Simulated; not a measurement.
An input:

```yaml
crystal:
  lattice:
    - [5.6950444049, 0.0, 0.0]
    - [0.0, 5.6950444049, 0.0]
    - [0.0, 0.0, 5.6950444049]
  atoms:
    - { symbol: Zr, position: [1.0, 0.0, 0.0] }
    - { symbol: Zr, position: [0.5, 0.5, 0.5] }
    - { symbol: Zr, position: [0.25, 0.0, 0.5] }
    - { symbol: Zr, position: [0.75, 1.0, 0.5] }
    - { symbol: Zr, position: [0.5, 0.25, 0.0] }
    - { symbol: Zr, position: [0.5, 0.75, 0.0] }
    - { symbol: Zr, position: [0.0, 0.5, 0.25] }
    - { symbol: Zr, position: [0.0, 0.5, 0.75] }
hamiltonian:
  xc: pbe
  pseudopotentials:
    kind: paw
    paw:
      Zr: "pseudopotentials/Zr.paw"
basis:
  ecutwfc: 420
  fft_grid_basis: typed
kpoints:
  mp_grid: { grid: [6, 6, 6], shift: [0, 0, 0] }
magnetization:
  spin_polarized: false
scf:
  occupations: { method: fermi_dirac, width: 0.1 }
```

Terminal output

```
Engine: dft, x86_64-unknown-linux-gnu
Pseudopotentials: kind: paw
Pseudopotential: Zr, paw, valence charge 12, recommended cutoff 420 eV (normal) 
Functional definition: PBE
  parameter kappa = 0.804
  parameter beta = 0.06672455060314922
  exchange = pbe_x(kappa = kappa, mu = beta*pi^2/3)
  correlation = pbe_c(beta = beta)
Crystal: 8 atoms, lattice volume = 184.710 Å³
Basis set: ecut = 420 eV, 3695 PW (Γ)
Bands: 58, of which v1, the nominal top of the filled ones, is band 48 counted from 1 (47 counted from 0)
Symmetry: 48 space group operations
Space group: Pm-3n (ITA 223), of the structure as read, at distance tolerance 5.7e-5 Å
k-points: 20 of 216
Non-local potential: Zr, projectors of the file, l = 0: 3, l = 1: 2, l = 2: 2, l = 3: 2
PAW form: soft (Blöchl's): semilocal exchange-correlation on the pseudo side does not see the compensation charge
PAW one-centre angular grid: Zr, 590 points (default); XC on 64 Gauss nodes
Initial density: superposition of atomic densities (neutral atoms: chi_scale 0, normalization atom), corrected by the library's trained network
Initial wavefunctions: pseudopotential atomic-orbital guess
Functional: x = pbe(κ = 0.804, μ = 0.2195149727645171), c = pbe(β = 0.06672455060314922)
SCF iter   1: F=—  HF=-33469.865462 eV  |F-HF|=—  |Δ(HF+E_count)|=         —  Δρ=4.44e-3  dr2=5.87e-2  ethr=1.77e-3  ⟨swp⟩=5.3  Hψ=4445  notcnv=0
SCF iter   2: F=—  HF=-33469.858060 eV  |F-HF|=—  |Δ(HF+E_count)|=   7.40e-3  Δρ=2.21e-3  dr2=1.04e-2  ethr=6.11e-5  ⟨swp⟩=2.0  Hψ=1536  notcnv=0
SCF iter   3: F=—  HF=-33469.856544 eV  |F-HF|=—  |Δ(HF+E_count)|=   1.52e-3  Δρ=9.33e-4  dr2=2.19e-3  ethr=1.08e-5  ⟨swp⟩=2.0  Hψ=1409  notcnv=0
SCF iter   4: F=—  HF=-33469.856283 eV  |F-HF|=—  |Δ(HF+E_count)|=   2.61e-4  Δρ=2.04e-4  dr2=6.49e-5  ethr=2.28e-6  ⟨swp⟩=2.0  Hψ=1479  notcnv=0
SCF iter   5: F=—  HF=-33469.856278 eV  |F-HF|=—  |Δ(HF+E_count)|=   4.38e-6  Δρ=3.64e-5  dr2=1.41e-6  ethr=6.76e-8  ⟨swp⟩=2.5  Hψ=2009  notcnv=0
SCF iter   6: F=-33469.856279 eV  HF=-33469.856279 eV  |F-HF|=1.79e-8  |Δ(HF+E_count)|=   2.84e-7  Δρ=6.73e-6  dr2=9.37e-8  ethr=1.04e-10  ⟨swp⟩=3.0  Hψ=3140  notcnv=0
SCF 1 converged in 6 iterations: F = -33469.856279 eV  dr2 = 9.37e-8
SCF converged after 6 iterations
Free energy (F): -33469.856279 eV
Harris-Foulkes:  -33469.856279 eV  (|F-HF|=1.79e-8)
Internal energy: -33469.349272 eV  (E = F + TS)
E sigma→0 (E₀):  -33469.602775 eV
Entropy (-TS):   -0.507007 eV (-63.376 meV/atom)
Fermi energy:    13.748968 eV
--- Per-component energies (eV) ---
  E_band       = -756.149271
  E_kinetic    = 2666.429776
  E_local      = -5028.683257  (includes V_loc(G=0)·N_el)
  E_nonlocal   = 648.039354
  E_hartree    = 1565.122168
  E_xc         = -1292.228805
  E_vxc        = -1526.266425  (∫ρ·V_xc dr)
  E_paw        = -23634.204611  (= ΣΔE_a)
  E_vpaw       = -645.905365  (= ΣTr[D̂ρ^β])
  E_aug_tail   = 0.000200  (compensation charges beyond the density's cutoff)
  E_ewald      = -8393.824097
  E_smearing   = -0.507007  (= −TS)
  E_closure    = 0.000000  (closes the sum)
  Σ components = -33469.856279   (vs F -33469.856279, Δ=0.00e0)
```

The run behind this (8 atoms in its input) took 8.4 s of wall time on 2 threads (processor not recorded). The program was a development build.
